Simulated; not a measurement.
# YSi2 (AlB2 type): other levels of theory at one geometry

An exercise on one series of results from a longer session: the logs are not shown, and one member is left open.

Computed with an electronic-structure code (DFT at several levels, plane waves, PAW, unless a step's input says otherwise).

2 further runs of the same task are left out: 2 that didn't finish.

### The starting structure

Symmetry: P6/mmm, No. 191, hexagonal system. Conventional cell: a = 4.106 Å, b = 4.106 Å, c = 3.955 Å, α = 90.00°, β = 90.00°, γ = 120.00°. Y (site symmetry 6/mmm) is surrounded by 12 Si at 3.09 Å. Si (site symmetry -6m2) is surrounded by 3 Si at 2.37 Å and 6 Y at 3.09 Å.

Structure file:

```
CELL_PARAMETERS angstrom
4.10589 0.00000 0.00000
-2.05295 3.55581 0.00000
0.00000 0.00000 3.95538
ATOMIC_POSITIONS crystal
Y 0.00000 0.00000 0.00000
Si 0.33333 0.66667 0.50000
Si 0.66667 0.33333 0.50000
```

An earlier run at PBE left this cell at 19.249 Å³/atom and 0.00 GPa (10×10×8 mesh), metallic.

Levels to run: PBE+SOC; r²SCAN; PBEsol; LDA. Hardware: 2 threads of Arm Neoverse V1, shared host.

Set-up of the first run:

File input.yaml:

```yaml
crystal:
  lattice:
    - [4.1058918885, 0.0, 0.0]
    - [-2.0529459443, 3.5558066806, 0.0]
    - [0.0, 0.0, 3.9553751561]
  atoms:
    - { symbol: "Y", position: [0.0, 0.0, 0.0] }
    - { symbol: Si, position: [0.3333333333, 0.6666666667, 0.5] }
    - { symbol: Si, position: [0.6666666667, 0.3333333333, 0.5] }
basis:
  ecutwfc: 420
  ecutrho_ratio: 4
kpoints:
  mp_grid: { grid: [10, 10, 8] }
hamiltonian:
  xc: pbe
scf:
  occupations: { method: gaussian, width: 0.05 }
output:
  forces: true
  stress: true
  eigenvalues: true
  populations: true
  dos: { projected: true, de: 0.02 }
  write_density: true
  write_potential: true
  elf: true
  volumetric_format: npy
magnetization:
  noncollinear: true
  spin_orbit: true
```

The run is started by

```console
> dft run input.yaml --threads 2 --pin off --max-ram 2662MiB --backend cpu --events-out ev --progress --plain --runs-dir out
```

Steps of the session up to this table: PBE+SOC; r²SCAN; PBEsol; LDA.

One of the session's tables, all rows but one given; the rest of the session is left out.

| level | pressure (GPa) |
| --- | --- |
| PBE | 0.0 |
| LDA | -4.9 |
| PBEsol | ? |
| PBE+SOC | 0.0 |
| r²SCAN | -0.6 |

Estimate the missing values for PBEsol.

The run gave: pressure (GPa): -2.8. In the column «pressure (GPa)» it lies between LDA (-4.9) and r²SCAN (-0.6).

The pressure runs from -4.9 GPa (LDA) to 0.0 GPa (PBE); a negative pressure means that level wants a smaller cell, a positive one a larger cell. Total energies of different levels have different zeros and can't be compared.

Wall time of the runs with 3 atoms in the input: LDA single point, 2.2 s; PBEsol single point, 2.4 s; r2SCAN single point, 7 s; PBE single point with spin-orbit coupling, 14 s; PBE single point, 14 s. They ran on 2 threads of Arm Neoverse V1. Each time covers all that its run computed. The machines were shared, and the program was a development build.
